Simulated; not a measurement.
## A series in volume ratio on HfPt

All results are calculated. Plane-wave density functional theory, PAW datasets, Gaussian smearing 0.05 eV: equation of state, the given cell scaled in volume with shape and atoms relaxed at each volume.

The cell before it is scaled or strained (space group Pm-3m, No. 221):
```
CELL_PARAMETERS angstrom
3.33310 0.00000 0.00000
0.00000 3.33310 0.00000
0.00000 0.00000 3.33310
ATOMIC_POSITIONS crystal
Hf 0.00000 0.00000 0.00000
Pt 0.50000 0.50000 0.50000
```

Settings of every row: paw set soft_2; functional PBE; spin treatment none; moment partition spheres; spin axis none; wave cutoff 420 eV; k mesh 10x10x10; symmetry use detected.

Atom hubbard u: 0 on all atoms.

Limits: no spin-orbit coupling, which can matter with elements this heavy.

```csv
row,volume ratio,V (Å³/atom),energy above given cell (meV per atom),pressure (GPa)
1,0.945,17.497,35.58,11.612
2,0.96,17.775,18.43,8.131
3,0.98,18.145,4.53,3.884
4,1,18.515,0,0.061
5,1.02,18.885,?,?
6,1.04,19.256,15.25,-6.429
7,1.07,19.811,44.75,-10.425
8,1.1,20.367,87.06,-13.775
```

Question: what energy above given cell and pressure should row 5 give?

Worked fit of energy above given cell. Take u = (V_r/V)^(2/3) − 1 with V_r = 18.515 Å³ an atom, which is twice the finite (Eulerian) strain; such expansions in the strain, on which the Birch-Murnaghan equation of state is built, carry the rest volume and the bulk modulus. The shown rows have u = 0.03842, 0.02757, 0.01355, 0, -0.02582, -0.0441, -0.06158. Least squares give energy above given cell = 0.017 + 12.86 × u + 23540.1 × u² + 6069 × u³ meV per atom; a parabola predicts inner rows, each left out in turn, worse (root mean square 0.22 against 0.051 meV per atom). The rows lie off it by -0.02, 0.04, 0.00, -0.02, -0.02, 0.04, -0.01. Its lowest point lies at u = -0.0003, or V = 18.52 Å³ an atom, and the curvature there gives the bulk modulus with shape and atoms relaxed, B = (4/9)(1 + u)² E″(u)/V = 181 GPa. The withheld row has u = -0.0131, so the fit gives 0.017 + 12.86 × (-0.0131) + 23540.1 × (-0.0131)² + 6069 × (-0.0131)³ = 3.87 meV per atom.

The calculation gave 3.88 meV per atom. The fit lies 0.01 meV per atom (0.011 % of the column's range) below it, one unit of the last digit.

Worked fit of pressure. Take u = (V_r/V)^(2/3) − 1 with V_r = 18.515 Å³ an atom, which is twice the finite (Eulerian) strain; such expansions in the strain, on which the Birch-Murnaghan equation of state is built, carry the rest volume and the bulk modulus. The shown rows have u = 0.03842, 0.02757, 0.01355, 0, -0.02582, -0.0441, -0.06158. Least squares give pressure = 0.0685 + 271.392 × u + 757.2 × u² GPa; a straight line predicts inner rows, each left out in turn, worse (root mean square 0.67 against 0.0071 GPa). The rows lie off it by -0.001, 0.005, -0.001, -0.008, 0.005, 0.002, -0.003 (root mean square 0.0043 GPa). The pressure vanishes at u = -0.0003, or V = 18.52 Å³ an atom, and there the bulk modulus with shape and atoms relaxed is B = −V dP/dV = (2/3)(1 + u) dP/du = 181 GPa. The withheld row has u = -0.0131, so the fit gives 0.0685 + 271.392 × (-0.0131) + 757.2 × (-0.0131)² = -3.357 GPa.

The calculation gave -3.363 GPa. The fit lies 0.006 GPa (0.024 % of the column's range) above it; its largest miss of a shown row is 0.008 GPa.

Timing: 8 of the runs behind this (PBE single point; inputs of 2 atoms) needed 1.2 to 8.9 s of wall time each (median 1.3 s), on 2 threads of Arm Neoverse V2. Launch command: `dft run input.yaml --threads 2 --pin off --max-ram 2662MiB --backend cpu --events-out ev --progress --plain --runs-dir out`. The hosts were shared, so the times are rough. The program was a development build.
